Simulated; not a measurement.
# A defect in a wire: Cu wire along [110], 3 atoms a period, Pd in place of one Cu, part 2 of 3

Aim: how much does this defect scatter, and at which energies?

DFT PBE, plane waves, PAW; relaxation of a wire's period (the session's first sound run).

So far. Step 2 (The relaxed wire): The cell's length comes to 2.397 Å with spin left out.

### 3. Bands of the perfect wire

This step: DFT PBE, plane waves, PAW; channels and complex bands of a perfect wire.

At the relaxed period the Bloch states of the perfect wire are found at each energy: those that move forward count the open channels, and those that decay describe how a disturbance dies away inside the wire itself. An energy step of 0.035 eV is under the 0.039 eV that the program asks for its thermal average at 300 K.

The input, input.yaml:

```yaml
crystal:
  lattice:
    - [8.615, 0.0, 0.0]
    - [0.0, 9.367, 0.0]
    - [0.0, 0.0, 2.3965540332]
  atoms:
    - { symbol: Cu, position: [0.396886964, 0.370883344, 0.0] }
    - { symbol: Cu, position: [0.600886549, 0.499989197, 0.5] }
    - { symbol: Cu, position: [0.396886964, 0.62909505, 0.0] }
kpoints:
  mp_grid: { grid: [1, 1, 34] }
scf:
  occupations: { method: fermi_dirac, width: 0.05 }
hamiltonian:
  xc: pbe
output:
  transmission:
    e_range: [-1.26, 1.26]
    de: 0.035
    kmesh: [1, 1]
    reduced_basis: true
    leads: [[0, 0]]
basis:
  ecutwfc: "350 eV"
```

On the command line:

```console
> dft run input.yaml --threads 4 --pin off --max-ram 16384MiB --backend cpu --events-out ev --progress --plain --runs-dir out
```

Numbers of over 12 decimals in the logs are rounded to 6 here.

Log:

```text
Warning: basis.ecutwfc = 350 eV is below the records' recommended 420 eV, and the density's cutoff is lower with it unless basis.ecutrho_ratio is high enough to keep the records' density cutoff: compare with a run at a higher cutoff
[...]
Crystal: 3 atoms, lattice volume = 193.394 Å³
Basis set: ecut = 350 eV, 2889 PW (Γ)
Bands: 35, of which v1, the nominal top of the filled ones, is band 29 counted from 1 (28 counted from 0)
Symmetry: 4 space group operations
[...]
k-points: 18 of 34
[...]
SCF iter   1: F=—  HF=-19871.957217 eV  |F-HF|=—  |Δ(HF+E_count)|=         —  Δρ=4.23e-3  dr2=5.09e-2  ethr=1.77e-3  ⟨swp⟩=7.2  Hψ=2839  notcnv=0  defer=1
[...]
SCF iter   9: F=-19871.950672 eV  HF=-19871.950672 eV  |F-HF|=8.68e-9  |Δ(HF+E_count)|=   1.06e-8  Δρ=2.46e-6  dr2=9.15e-9  ethr=1.75e-10  ⟨swp⟩=7.9  Hψ=1746  notcnv=0
SCF 1 converged in 9 iterations: F = -19871.950672 eV  dr2 = 9.15e-9
[...]
transmission: 3 of 18 steps passed
transmission: 6 of 18 steps passed
[...]
transmission: 18 of 18 steps passed
SCF converged after 9 iterations
Free energy (F): -19871.950672 eV
[...]
Internal energy: -19871.938160 eV  (E = F + TS)
E sigma→0 (E₀):  -19871.944416 eV
Entropy (-TS):   -0.012511 eV (-4.170 meV/atom)
Fermi energy:    -0.707448 eV
[...]
--- Band table (eV; the first three rows and the last of 18) ---
  k-point 0: bands = [... 25 lower, -1.7507, -1.7067, -1.6944, -1.4674, -1.2942, 0.8015, 1.6657, 1.6748, ... 2 higher]
  k-point 1: bands = [... 25 lower, -1.7756, -1.7222, -1.7141, -1.4341, -1.2624, 0.8406, 1.7021, 1.7046, ... 2 higher]
  k-point 2: bands = [... 25 lower, -1.8326, -1.7661, -1.7639, -1.3520, -1.1744, 0.9544, 1.7931, 1.8089, ... 2 higher]
  k-point 17: bands = [... 25 lower, -1.9168, -1.5133, 0.9530, 1.3568, 3.4611, 4.9116, 5.6513, 5.7178, ... 2 higher]
--- Transmission ---
  basis      : 595 plane waves across, 3 finite elements along
  points     : 1, standing for a mesh of 1 x 1
  filling    : by the input's occupations and mesh, since the crystals that have channels conduct as metals do. If one of these is a semiconductor, that mesh has misplaced its level
  energies   : 73 from -1.260000 to 1.260000 eV about the Fermi level, 0.035000 eV apart; the leads are filled to 0.000000 eV, and channels, transmission and decay are at 0.000000 eV
  crystal 0  : Cu3, at the sites [0, 0], period 2.3966 Å: whole cells are its period
    offset         : up to 0.0000 Å between an atom of the period and one for which it stands
    filled         : 14.7 meV under the level at which it is neutral
    channels       : 3.000000e0 a spin
    conductance    : 2.8804e14 S/m² at 300 K; may be off by some 0.0 % by where its bands' edges are placed, 0.0 % from the distance to neutral
```

Elapsed: 39 s, on 4 threads of Arm Neoverse V1, shared host; peak memory 0.88 GiB; 2.3 min of CPU time.

Numbers from this step:

* energy at zero smearing: -19871.9444 eV
* channels at the energy nearest the Fermi level, one spin: 3
* conductance of the lead as this run defines it: 3.000 G₀
* band gap: 0 eV

The open channels of the lead, one spin by energy, zero at the Fermi level:

energy (eV), open channels of the lead, one spin and a bar from the least value:
```
    -1.26       4.00 ####################
    -1.19       5.00 ##############################
    -1.08       5.00 ##############################
    -1.01       4.00 ####################
    -0.91       2.00 
    -0.84       2.00 
    -0.73       2.00 
    -0.67       2.00 
    -0.56       3.00 ##########
    -0.49       3.00 ##########
    -0.39       3.00 ##########
    -0.32       3.00 ##########
    -0.21       3.00 ##########
    -0.14       3.00 ##########
    -0.04       3.00 ##########
     0.00       3.00 ##########
     0.04       3.00 ##########
     0.14       3.00 ##########
     0.21       3.00 ##########
     0.32       3.00 ##########
     0.39       3.00 ##########
     0.49       3.00 ##########
     0.56       3.00 ##########
     0.67       3.00 ##########
     0.73       3.00 ##########
     0.84       3.00 ##########
     0.91       3.00 ##########
     1.01       3.00 ##########
     1.08       3.00 ##########
     1.19       3.00 ##########
     1.26       3.00 ##########
```

The slowest values at each energy, most degenerate partners merged, listed up to 1.5 1/Å. Im kz of the slowest decaying states against energy, zero at the Fermi level:

```
energy (eV)  decay 1 (Å⁻¹)  decay 2 (Å⁻¹)  decay 3 (Å⁻¹)  decay 4 (Å⁻¹)
      -1.26         0.0557          0.109          0.131          0.258
      -1.16          0.182          0.245          0.288          0.331
      -1.05          0.209          0.353          0.409          0.409
      -0.94          0.110          0.112          0.152          0.214
      -0.84          0.101          0.173          0.222          0.237
      -0.77         0.0389          0.120          0.163          0.245
      -0.67          0.115          0.229          0.278          0.316
      -0.56          0.300          0.303          0.347          0.476
      -0.46          0.321          0.356          0.371          0.487
      -0.35          0.335          0.389          0.405          0.496
      -0.24          0.344          0.404          0.448          0.503
      -0.14          0.350          0.415          0.488          0.508
      -0.04          0.354          0.424          0.512          0.525
       0.00          0.354          0.426          0.512          0.537
       0.04          0.354          0.428          0.513          0.548
       0.14          0.353          0.433          0.514          0.581
       0.24          0.350          0.436          0.513          0.613
       0.35          0.345          0.437          0.511          0.643
       0.46          0.337          0.436          0.507          0.671
       0.56          0.327          0.434          0.502          0.699
       0.67          0.315          0.430          0.496          0.725
       0.77          0.301          0.425          0.488          0.750
       0.84          0.290          0.421          0.482          0.766
       0.94          0.270          0.413          0.472          0.789
       1.05          0.248          0.404          0.461          0.811
       1.16          0.221          0.394          0.447          0.833
       1.26          0.188          0.382          0.433          0.853
```

By hand: the program gives 2.8804 × 10^14 S/m² over the cell's cross-section of 80.70 Å² = 8.070 × 10^-19 m², so one cell conducts 2.324 × 10^-4 S. Divided by G0 = 2e²/h = 7.748 × 10^-5 S this is 3.00 G0, a resistance of 4.30 kΩ.

At the computed energy nearest the Fermi level there are 3 channels a spin, and the thermal average gives 3.00 G₀.

### 4. Relaxing the junction

This step: DFT PBE, plane waves, PAW; relaxation of a junction in a wire, ends held.

System of this step: Cu wire along [110], 3 atoms a period, Pd in place of one Cu. The cell holds 27 atoms: 26 Cu and 1 Pd. Its edges and angles: a = 8.615 Å, b = 9.367 Å, c = 21.569 Å, α = 90.0°, β = 90.0°, γ = 90.0°. Regions: held atoms, 18 atoms (18 Cu); free atoms, 9 atoms (8 Cu and 1 Pd). Vacuum lies along a and b. The structure's axis is c.

9 atoms at the defect are free to relax, while 18 stay where the perfect wire has them, so that the ends still repeat as a lead. The cutoff is set under the files' recommended one to save time.

The input, input.yaml:

```yaml
crystal:
  lattice:
    - [8.615, 0.0, 0.0]
    - [0.0, 9.367, 0.0]
    - [0.0, 0.0, 21.5689862992]
  atoms:
    - { symbol: Cu, position: [0.396886964, 0.370883344, 0.0] }
    - { symbol: Cu, position: [0.600886549, 0.499989197, 0.055555556] }
    - { symbol: Cu, position: [0.396886964, 0.62909505, 0.0] }
    - { symbol: Cu, position: [0.396886964, 0.370883344, 0.111111111] }
    - { symbol: Cu, position: [0.600886549, 0.499989197, 0.166666667] }
    - { symbol: Cu, position: [0.396886964, 0.62909505, 0.111111111] }
    - { symbol: Cu, position: [0.396886964, 0.370883344, 0.222222222] }
    - { symbol: Cu, position: [0.600886549, 0.499989197, 0.277777778] }
    - { symbol: Cu, position: [0.396886964, 0.62909505, 0.222222222] }
    - { symbol: Cu, position: [0.396886964, 0.370883344, 0.333333333] }
    - { symbol: Cu, position: [0.600886549, 0.499989197, 0.388888889] }
    - { symbol: Cu, position: [0.396886964, 0.62909505, 0.333333333] }
    - { symbol: Cu, position: [0.396886964, 0.370883344, 0.444444444] }
    - { symbol: Pd, position: [0.600886549, 0.499989197, 0.5], spin: 0.6 }
    - { symbol: Cu, position: [0.396886964, 0.62909505, 0.444444444] }
    - { symbol: Cu, position: [0.396886964, 0.370883344, 0.555555556] }
    - { symbol: Cu, position: [0.600886549, 0.499989197, 0.611111111] }
    - { symbol: Cu, position: [0.396886964, 0.62909505, 0.555555556] }
    - { symbol: Cu, position: [0.396886964, 0.370883344, 0.666666667] }
    - { symbol: Cu, position: [0.600886549, 0.499989197, 0.722222222] }
    - { symbol: Cu, position: [0.396886964, 0.62909505, 0.666666667] }
    - { symbol: Cu, position: [0.396886964, 0.370883344, 0.777777778] }
    - { symbol: Cu, position: [0.600886549, 0.499989197, 0.833333333] }
    - { symbol: Cu, position: [0.396886964, 0.62909505, 0.777777778] }
    - { symbol: Cu, position: [0.396886964, 0.370883344, 0.888888889] }
    - { symbol: Cu, position: [0.600886549, 0.499989197, 0.944444444] }
    - { symbol: Cu, position: [0.396886964, 0.62909505, 0.888888889] }
magnetization:
  spin_polarized: true
kpoints:
  mp_grid: { grid: [1, 1, 2] }
scf:
  occupations: { method: fermi_dirac, width: 0.1 }
hamiltonian:
  xc: pbe
relax:
  constraints:
    - { sites: [0, 1, 2, 3, 4, 5, 6, 7, 8, 18, 19, 20, 21, 22, 23, 24, 25, 26] }
  f_tol: 0.06
  max_steps: 35
basis:
  ecutwfc: "350 eV"
```

Log:

```text
[...]
Warning: crystal.symmetry: narrowed to the stabiliser of the relax constraints — unitary ops 4 → 2; lowered at sites 9, 11, 18, 20 (the operations that carried what is held of a site onto what its image site leaves free; the constrained walk keeps no symmetry that its constraints do not admit)
[...]
Crystal: 27 atoms, lattice volume = 1740.546 Å³
Basis set: ecut = 350 eV, 25887 PW (Γ), exchange–correlation on 108×120×270 points (8 copies of the dense FFT grid, shifted against one another)
Bands: 308, of which v1, the nominal top of the filled ones, is band 256 counted from 1 (255 counted from 0)
Symmetry: 2 space group operations
k-points: 2
[...]
Starting moments: Σ|m| = 0.6 μB on 1 of 27 sites
[...]
SCF iter   1: F=—  HF=-179210.307632 eV  |F-HF|=—  |Δ(HF+E_count)|=         —  Δρ=4.03e-2 (↑4.03e-2 ↓4.03e-2)  dr2=9.42e1  dr2_m=4.01e-2  M=0.589 μB ∫|m|=0.728 μB  β_m=0.30  ethr=3.10e-3  ⟨swp⟩=7.0  Hψ=5009  notcnv=0  defer=10
[...]
spin=Collinear: LDOS preconditioning applied to the charge; magnetization (m = ρ↑ − ρ↓) channel mixes plain (no charge-response kernel on spin).
SCF iter   2: F=—  HF=-179196.494526 eV  |F-HF|=—  |Δ(HF+E_count)|=    1.38e1  Δρ=9.58e-3 (↑9.58e-3 ↓6.77e-3)  dr2=9.88e0  dr2_m=6.35e-2  M=0.269 μB ∫|m|=0.422 μB  β_m=0.30  ethr=3.10e-3  ⟨swp⟩=3.0  Hψ=2662  notcnv=0  defer=94
[...]
SCF iter   8: F=—  HF=-179195.475006 eV  |F-HF|=—  |Δ(HF+E_count)|=   2.07e-3  Δρ=7.33e-4 (↑7.33e-4 ↓6.30e-4)  dr2=1.33e-3  dr2_m=7.19e-3  M=0.025 μB ∫|m|=0.064 μB  β_m=0.30  ethr=9.65e-7  ⟨swp⟩=2.0  Hψ=1555  notcnv=0  defer=108
[...]
spin-set hold released at iteration 8 (site moments contracting): the magnetisation degrees of freedom join the quasi-Newton model from the next iteration; the mixer history was flushed
SCF iter   9: F=—  HF=-179195.476098 eV  |F-HF|=—  |Δ(HF+E_count)|=   1.09e-3  Δρ=5.46e-4 (↑5.46e-4 ↓4.93e-4)  dr2=4.59e-4  dr2_m=4.23e-3  M=0.019 μB ∫|m|=0.052 μB  β_m=0.65  ethr=2.59e-7  ⟨swp⟩=2.0  Hψ=1579  notcnv=0  defer=108
[...]
SCF iter  13: F=-179195.477802 eV  HF=-179195.477803 eV  |F-HF|=1.07e-6  |Δ(HF+E_count)|=   4.04e-6  Δρ=6.71e-6 (↑6.33e-6 ↓6.71e-6)  dr2=1.47e-6  dr2_m=2.59e-7  M=0.001 μB ∫|m|=0.003 μB  ethr=1.33e-9  ⟨swp⟩=2.5  Hψ=2398  notcnv=0
WARN: the starting moments were not kept: the SCF closed with an absolute magnetisation of 2.5e-3 μB, where they sum to 0.6 μB in size (1 site). That is at most 0.1 of that sum. Measured as dr2_m measures the in/out step, that magnetisation stands 1.2e-7 eV from none, at or under the dr2_threshold of 9.0e-5 eV: it is no larger than a step whose dr2_m would equal this threshold. The system may hold no moment; this SCF [...]
SCF 1 converged in 13 iterations: F = -179195.477802 eV  dr2 = 1.47e-6
[...]
relax step   1: F+E_penalty+E_count = -179195.47780210 eV  Δ(F+E_penalty+E_count) = +0.000e0 eV  max|allowed force component| = 1.119e0 eV/Å  Δτ_max = 0.0000 Å  (13 SCF iters, dr2 threshold 9.00e-5 eV, accepted)
[...]
Starting moments: Σ|m| = 0.6 μB on 1 of 27 sites; this step starts from the density that it was given
[...]
SCF iter   1: F=—  HF=-179195.563627 eV  |F-HF|=—  |Δ(HF+E_count)|=         —  Δρ=7.86e-4 (↑7.86e-4 ↓6.63e-4)  dr2=2.43e-2  dr2_m=2.24e-3  M=0.002 μB ∫|m|=0.012 μB  β_m=0.30  ethr=4.61e-6  ⟨swp⟩=3.0  Hψ=3804  notcnv=0  defer=108
[...]
spin=Collinear: Resta preconditioning applied to the charge; magnetization (m = ρ↑ − ρ↓) channel mixes plain (no charge-response kernel on spin).
SCF iter   2: F=—  HF=-179195.560648 eV  |F-HF|=—  |Δ(HF+E_count)|=   2.98e-3  Δρ=5.47e-4 (↑5.47e-4 ↓4.56e-4)  dr2=1.57e-2  dr2_m=1.17e-3  M=0.002 μB ∫|m|=0.010 μB  β_m=0.36  ethr=4.61e-6  ⟨swp⟩=2.0  Hψ=1730  notcnv=0  defer=108
[...]
SCF iter   7: F=-179195.559426 eV  HF=-179195.559426 eV  |F-HF|=1.84e-7  |Δ(HF+E_count)|=   2.94e-6  Δρ=6.79e-6 (↑6.58e-6 ↓6.79e-6)  dr2=1.41e-6  dr2_m=3.73e-7  M=0.000 μB ∫|m|=0.001 μB  ethr=1.11e-9  ⟨swp⟩=1.0  Hψ=3315  notcnv=0
the starting moments were not kept: the SCF closed with an absolute magnetisation of 1.2e-3 μB, where they sum to 0.6 μB in size (1 site). That is at most 0.1 of that sum. Measured as dr2_m measures the in/out step, that magnetisation stands 4.6e-8 eV from none, at or under the dr2_threshold of 7.8e-5 eV: it is no larger than a step whose dr2_m would equal this threshold.
SCF 2 converged in 7 iterations: F = -179195.559426 eV  dr2 = 1.41e-6
[...]
relax step   2: F+E_penalty+E_count = -179195.55942597 eV  Δ(F+E_penalty+E_count) = -8.162e-2 eV  max|allowed force component| = 4.422e-1 eV/Å  Δτ_max = 0.0566 Å  (7 SCF iters, dr2 threshold 7.83e-5 eV, accepted)
SCF iter   1: F=—  HF=-179195.587036 eV  |F-HF|=—  |Δ(HF+E_count)|=         —  Δρ=7.96e-4 (↑7.96e-4 ↓6.84e-4)  dr2=2.42e-2  dr2_m=2.08e-3  M=0.002 μB ∫|m|=0.011 μB  β_m=0.30  ethr=5.36e-5  ⟨swp⟩=4.0  Hψ=2546  notcnv=0  defer=106
[...]
SCF iter   8: F=-179195.582060 eV  HF=-179195.582060 eV  |F-HF|=2.09e-8  |Δ(HF+E_count)|=   3.48e-7  Δρ=2.12e-6 (↑2.12e-6 ↓1.76e-6)  dr2=1.93e-7  dr2_m=2.48e-8  M=0.000 μB ∫|m|=0.001 μB  ethr=1.86e-10  ⟨swp⟩=1.0  Hψ=3384  notcnv=0
[...]
SCF 3 converged in 8 iterations: F = -179195.582060 eV  dr2 = 1.93e-7
relax step   3: F+E_penalty+E_count = -179195.58206025 eV  Δ(F+E_penalty+E_count) = -2.263e-2 eV  max|allowed force component| = 2.065e-2 eV/Å  Δτ_max = 0.0539 Å  (8 SCF iters, dr2 threshold 1.22e-5 eV, accepted)
[...]
SCF iter   5: F=-179195.582060 eV  HF=-179195.582060 eV  |F-HF|=1.75e-10  |Δ(HF+E_count)|=   4.22e-9  Δρ=1.36e-7 (↑1.36e-7 ↓1.26e-7)  dr2=3.44e-10  dr2_m=1.79e-10  M=0.000 μB ∫|m|=0.000 μB  ethr=1.05e-12  ⟨swp⟩=1.0  Hψ=3312  notcnv=0
[...]
SCF 4 converged in 5 iterations: F = -179195.582060 eV  dr2 = 3.44e-10
relax step   4: F+E_penalty+E_count = -179195.58206040 eV  Δ(F+E_penalty+E_count) = -1.483e-7 eV  max|allowed force component| = 2.064e-2 eV/Å  Δτ_max = 0.0000 Å  (5 SCF iters, accepted)
SCF converged after 5 iterations
Magnetization: 0.0000 μB (256.0000 up, 256.0000 down)
Absolute magnetization: 0.0001 μB (∫|ρ↑−ρ↓|, with the PAW one-centre terms)
[...]
Per-site moments (μB) at R_I (Å): [(2.0017173807576578e-7, 0.988579), (5.291104378930252e-7, 0.988579), (2.0017173853618554e-7, 0.988579), (1.4635507697693175e-7, 0.988579), (-5.559875313369257e-7, 0.988579), (1.4635507731076085e-7, 0.988579), (-4.0246018781472754e-7, 0.983862), (-5.287308919855789e-7, 0.964345), (-4.024601873683036e-7, 0.983862), (7.157550925614496e-8, 0.983862), (3.000920514283997e-7, 0.964345), (7 [...]
Free energy (F): -179195.582060 eV
[...]
Internal energy: -179195.198969 eV  (E = F + TS)
E sigma→0 (E₀):  -179195.390515 eV
Entropy (-TS):   -0.383091 eV (-14.189 meV/atom)
Fermi energy:    -0.642544 eV
[...]
--- Forces (eV/Å), atoms counted from 1 ---
  atom   1  Cu    -0.00613382    -0.01817893    -0.00055808
  atom   2  Cu     0.01589732     0.00000000    -0.00611224
  atom   3  Cu    -0.00613382     0.01817893    -0.00055808
  atom   4  Cu    -0.01107447    -0.01552810     0.00106688
  atom   5  Cu     0.02322327     0.00000000     0.00476799
  atom   6  Cu    -0.01107447     0.01552810     0.00106688
  atom   7  Cu    -0.01940294    -0.00756139    -0.02031870
  atom   8  Cu     0.03515349     0.00000000    -0.23088352
  atom   9  Cu    -0.01940294     0.00756139    -0.02031870
  atom  10  Cu    -0.01628457    -0.00126675     0.00695632
  atom  11  Cu     0.00205322     0.00000000    -0.01249787
  atom  12  Cu    -0.01628457     0.00126675     0.00695632
  atom  13  Cu     0.00943481    -0.00412012     0.00166434
  atom  14  Pd     0.02064344     0.00000000    -0.00053159
  atom  15  Cu     0.00943481     0.00412012     0.00166434
  atom  16  Cu     0.00928791    -0.00508671    -0.00176445
  atom  17  Cu     0.00878815     0.00000000     0.01816312
  atom  18  Cu     0.00928791     0.00508671    -0.00176445
  atom  19  Cu    -0.02938923    -0.02729314     0.04640999
  atom  20  Cu     0.04279858     0.00000000     0.20465424
  atom  21  Cu    -0.02938923     0.02729314     0.04640999
  atom  22  Cu    -0.01837501    -0.00645254    -0.02018090
  atom  23  Cu     0.02115410     0.00000000    -0.00486710
  atom  24  Cu    -0.01837501     0.00645254    -0.02018090
  atom  25  Cu    -0.01122725    -0.01566875    -0.00224248
  atom  26  Cu     0.01669382     0.00000000     0.00523855
  atom  27  Cu    -0.01122725     0.01566875    -0.00224248
  max |Σ_I F_I| component: 7.63e-5 eV/Å
--- Relaxed structure (4 steps of the walk, 4 accepted, 0 SCFs on fresh bases) ---
  F+E_penalty+E_count = -179195.58206040 eV   max|allowed force component| = 2.064e-2 eV/Å
  atoms:
    - { symbol: Cu, position: [0.396886964, 0.370883344, 0.0] }
    - { symbol: Cu, position: [0.600886549, 0.499989197, 0.055555556] }
    - { symbol: Cu, position: [0.396886964, 0.62909505, 0.0] }
    - { symbol: Cu, position: [0.396886964, 0.370883344, 0.111111] }
    - { symbol: Cu, position: [0.600886549, 0.499989197, 0.166667] }
    - { symbol: Cu, position: [0.396886964, 0.62909505, 0.111111] }
    - { symbol: Cu, position: [0.396886964, 0.370883344, 0.222222] }
    - { symbol: Cu, position: [0.600886549, 0.499989197, 0.277777778] }
    - { symbol: Cu, position: [0.396886964, 0.62909505, 0.222222] }
    - { symbol: Cu, position: [0.395869, 0.370592, 0.332802] }
    - { symbol: Cu, position: [0.602868, 0.499989197, 0.386162] }
    - { symbol: Cu, position: [0.395869, 0.629386, 0.332802] }
    - { symbol: Cu, position: [0.398825, 0.369456, 0.443716] }
    - { symbol: Pd, position: [0.613698, 0.499989197, 0.499797] }
    - { symbol: Cu, position: [0.398825, 0.630522, 0.443716] }
    - { symbol: Cu, position: [0.399274, 0.369463, 0.555876] }
    - { symbol: Cu, position: [0.603771, 0.499989197, 0.613517] }
    - { symbol: Cu, position: [0.399274, 0.630516, 0.555876] }
    - { symbol: Cu, position: [0.396886964, 0.370883344, 0.666666667] }
    - { symbol: Cu, position: [0.600886549, 0.499989197, 0.722222] }
    - { symbol: Cu, position: [0.396886964, 0.62909505, 0.666666667] }
    - { symbol: Cu, position: [0.396886964, 0.370883344, 0.777777778] }
    - { symbol: Cu, position: [0.600886549, 0.499989197, 0.833333] }
    - { symbol: Cu, position: [0.396886964, 0.62909505, 0.777777778] }
    - { symbol: Cu, position: [0.396886964, 0.370883344, 0.888889] }
    - { symbol: Cu, position: [0.600886549, 0.499989197, 0.944444] }
    - { symbol: Cu, position: [0.396886964, 0.62909505, 0.888889] }
```

It took 2.7 min on 4 threads; peak memory 5.5 GiB.

The steps of the relaxation:

| step | energy less that of the first step (eV) | largest force component (eV/Å) |
| --- | --- | --- |
| 1 | 0.0000 | 1.1190 |
| 2 | -0.0816 | 0.4422 |
| 3 | -0.1043 | 0.0206 |
| 4 | -0.1043 | 0.0206 |

The atoms that moved most (Å):

```csv
atom,dx,dy,dz,length
Pd14,0.110,0.000,-0.004,0.110
Cu11,0.017,0.000,-0.059,0.061
Cu17,0.025,0.000,0.052,0.058
Cu13,0.017,-0.013,-0.016,0.027
Cu15,0.017,0.013,-0.016,0.027
Cu18,0.021,0.013,0.007,0.025
Cu16,0.021,-0.013,0.007,0.025
Cu10,-0.009,-0.003,-0.011,0.015
```

This step gave:

```
energy at zero smearing : -179195.3905 eV
```

The largest force component on a free atom ends at 0.021 eV/Å, under the limit of 0.06. Pd ends nearest to Cu at 2.45 Å, Cu at 2.45 Å, Cu at 2.52 Å, Cu at 2.52 Å, Cu at 2.53 Å and Cu at 2.53 Å.

(Continued in part 3 of 3.)

[Logs are printed without paths, hosts, clocks, repeated set-up lines and the standing remarks that a program may print on its own settings, such as how far it seeks lower states.]

[Hosts, paths, dates, database ids (printed as entryN), source tags and the programs' standing remarks are cut or masked in the printed files.]
